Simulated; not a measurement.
An ordered 8-atom cell of Ga2BiSb on the zincblende lattice (I-42d): a single-point calculation in a PAW code (HSE06). The geometry is the r2SCAN minimum.

Input file:
```yaml
crystal:
  lattice:
    - [-3.1215109977, 3.1215109977, 6.2372249295]
    - [3.1215109977, -3.1215109977, 6.2372249295]
    - [3.1215109977, 3.1215109977, -6.2372249295]
  atoms:
    - { symbol: Sb, position: [0.0, 0.0, 0.0] }
    - { symbol: Ga, position: [0.625, 0.6354035115, 0.5104035115] }
    - { symbol: Sb, position: [0.25, 0.75, 0.5] }
    - { symbol: Ga, position: [0.8854035115, 0.375, 0.0104035115] }
    - { symbol: Bi, position: [0.5, 0.5, 0.0] }
    - { symbol: Ga, position: [0.125, 0.1145964885, 0.4895964885] }
    - { symbol: Bi, position: [0.75, 0.25, 0.5] }
    - { symbol: Ga, position: [0.3645964885, 0.875, -0.0104035115] }
kpoints:
  mp_grid: { grid: [4, 4, 4] }
  band_path:
    path:
      - [0.0, 0.0, 0.0]
      - [0.0, 0.0, 0.5]
      - [0.25, 0.25, 0.25]
      - [0.0, 0.5, 0.0]
      - [0.5, 0.5, -0.5]
      - [0.3126162328, 0.6873837672, -0.3126162328]
      - [-0.3126162328, 0.3126162328, 0.3126162328]
      - [-0.1252324656, 0.1252324656, 0.5]
      - [0.5, 0.5, -0.1252324656]
    npoints: 1
hamiltonian:
  xc: hse06
scf:
  occupations: { method: fermi_dirac, width: 0.02 }
  n_extra_bands: 6
output:
  forces: true
  stress: true
  eigenvalues: true
```

Wall time 2.9 min on 1 × NVIDIA H100 80GB HBM3 with 2 threads of AMD EPYC 7R13 Processor (Zen 3), with other jobs on the host, load about 0.5 per core; peak host memory 5.1 GiB.

The log, with set-up remarks and timings taken out:
```
scf.n_extra_bands = 6 over 56 filled bands (N_el = 112.0): the run solves 62 bands
Pseudopotential: Sb, paw, valence charge 15, recommended cutoff 420 eV (normal)
Pseudopotential: Ga, paw, valence charge 13, recommended cutoff 420 eV (normal)
Pseudopotential: Bi, paw, valence charge 15, recommended cutoff 420 eV (normal)
Functional definition: HSE06
Crystal: 8 atoms, lattice volume = 243.098 Å³
Basis set: ecut = 420 eV, 4757 PW (Γ)
Symmetry: 8 space group operations
Space group: I-42d (ITA 122)
k-points: 13 of 64 (time reversal used)
[warm-up without exact exchange]
SCF 1 converged in 10 iterations: F = -52894.678524 eV  dr2 = 3.72e-11
[exact exchange on]
Exchange kernel: α = 0.2500, screened, ω = 0.2079 Å⁻¹, Wigner–Seitz truncation, v(0) = 1046.8734 eV·Å³, q-mesh 4×4×4
SCF 2 stopped early in 6 iterations: F = -52912.979560 eV  dr2 = 8.25e-6
hybrid outer 1: dexx = +4.990e-2 eV, tail = 2.06e-4 eV
SCF 3 converged in 8 iterations: F = -52912.978934 eV  dr2 = 4.72e-11
hybrid outer 2: dexx = +6.979e-6 eV, tail = 9.60e-8 eV, Δε = 3.37e-3 eV, ΔF = 1.53e-3 eV/Å
SCF 4 converged in 4 iterations: F = -52912.978934 eV  dr2 = 4.48e-11
hybrid outer 3: dexx = +5.717e-9 eV, tail = 1.88e-10 eV, Δε = 6.47e-5 eV, ΔF = 6.40e-5 eV/Å
hybrid SCF converged: 3 outer / 18 inner (+10 warm-up)
Free energy (F): -52912.978934 eV
Internal energy: -52912.977773 eV  (E = F + TS)
E sigma→0 (E₀):  -52912.978354 eV
Entropy (-TS):   -0.001161 eV (-0.145 meV/atom)
Fermi energy:    7.379722 eV
--- Forces (eV/Å), atoms counted from 1 ---
  atom   1  Sb      0.00000      0.00000      0.00000
  atom   2  Ga    -0.02660      0.00000      0.00000
  atom   3  Sb      0.00000      0.00000      0.00000
  atom   4  Ga      0.00000    -0.02660      0.00000
  atom   5  Bi      0.00000      0.00000      0.00000
  atom   6  Ga      0.02660      0.00000      0.00000
  atom   7  Bi      0.00000      0.00000      0.00000
  atom   8  Ga      0.00000      0.02660      0.00000
--- Stress (GPa, compression-positive) ---
        0.138862       0.000000       0.000000
        0.000000       0.138862       0.000000
        0.000000       0.000000       0.111871
  P = ⅓ Tr σ = 0.1299 GPa (1.299 kbar)
--- Band table (eV; the first three rows and the last of 13) ---
  k-point 0: bands = […, 4.1095, 4.6615, 4.6615, 7.0189, 7.3599, 7.3599, 7.3764, 8.7333, 8.9109, 10.6685, …]
  k-point 1: bands = […, 4.1501, 4.9878, 5.3785, 5.3881, 6.0057, 7.0501, 9.0950, 9.1318, 9.9875, 10.0355, …]
  k-point 2: bands = […, 5.9566, 5.9566, 6.1408, 6.1408, 6.2592, 6.2592, 7.8419, 7.8419, 9.7138, 9.7138, …]
  k-point 12: bands = […, 4.6568, 4.6568, 5.6139, 5.6139, 5.6659, 5.6659, 8.7412, 8.7412, 8.8544, 8.8544, …]
```

The rows of the band table are 0: (0, 0, 0) = Γ, 1: (0, 0, 1/4), 2: (0, 0, -1/2) = X, 12: (-1/2, -1/2, -1/2) = M.

bands.tsv, columns around the gap (it counts bands from 0):
```tsv
# k_distance	band_51	band_52	band_53	band_54	band_55	band_56	band_57	band_58	band_59
# fermi_ev = 7.379719
# [0, 0, 0] at k_distance = 0.000000
# [0, 0, 0.5] at k_distance = 0.711656
# [0.25, 0.25, 0.25] at k_distance = 0.963498
# [0, 0.5, 0] at k_distance = 1.466715
# [0.5, 0.5, -0.5] at k_distance = 2.029433
# [0.3126162328, 0.6873837672, -0.3126162328] at k_distance = 2.406611
# [-0.3126162328, 0.3126162328, 0.3126162328] at k_distance = 2.969852
# [-0.1252324656, 0.1252324656, 0.5] at k_distance = 3.347031
# [0.5, 0.5, -0.1252324656] at k_distance = 3.910272
# levels_relative_to = fermi_ev
0.000	-2.718	-2.718	-0.361	-0.020	-0.020	-0.003	1.354	1.531	3.289
0.712	-1.423	-1.239	-1.239	-1.121	-1.121	0.462	0.462	2.334	2.334
0.963	-2.300	-1.280	-1.280	-1.254	-1.254	1.388	1.388	1.905	1.905
1.467	-2.443	-2.425	-2.236	-1.525	-1.222	2.544	2.689	2.931	3.013
2.029	-2.723	-1.766	-1.766	-1.714	-1.714	1.361	1.361	1.475	1.475
2.407	-2.948	-2.199	-2.156	-1.203	-1.166	1.438	2.403	2.505	2.688
2.970	-2.948	-2.199	-2.156	-1.203	-1.166	1.438	2.403	2.505	2.688
3.347	-1.884	-1.499	-1.499	-1.322	-1.322	0.972	0.972	3.044	3.044
3.910	-1.884	-1.499	-1.499	-1.322	-1.322	0.972	0.972	3.044	3.044
```
In order the rows are Γ, X, P, N, M, S, S₀, R, G.

The HSE06 gap is direct at Γ: 0.02 eV. (Only one starting filling was tried, which a hybrid may keep.) Edges are sought over the mesh and the listed points. The mean stress, +0.1 GPa, is small, and the program warns that its thresholds are loose for a hybrid's stress. The largest force is 0.03 eV/Å.

Note: simulated data, non-magnetic, for a generated structure that need not be the stable one.

Spin-orbit coupling is left out; in compounds of Pb, Bi, Tl or Hg it can lower a gap by up to about 1 eV, split its edges or invert the bands.

Gaps or overlaps of about a tenth of an eV are at the limit of these meshes: between the points read a gap can be smaller or closed.
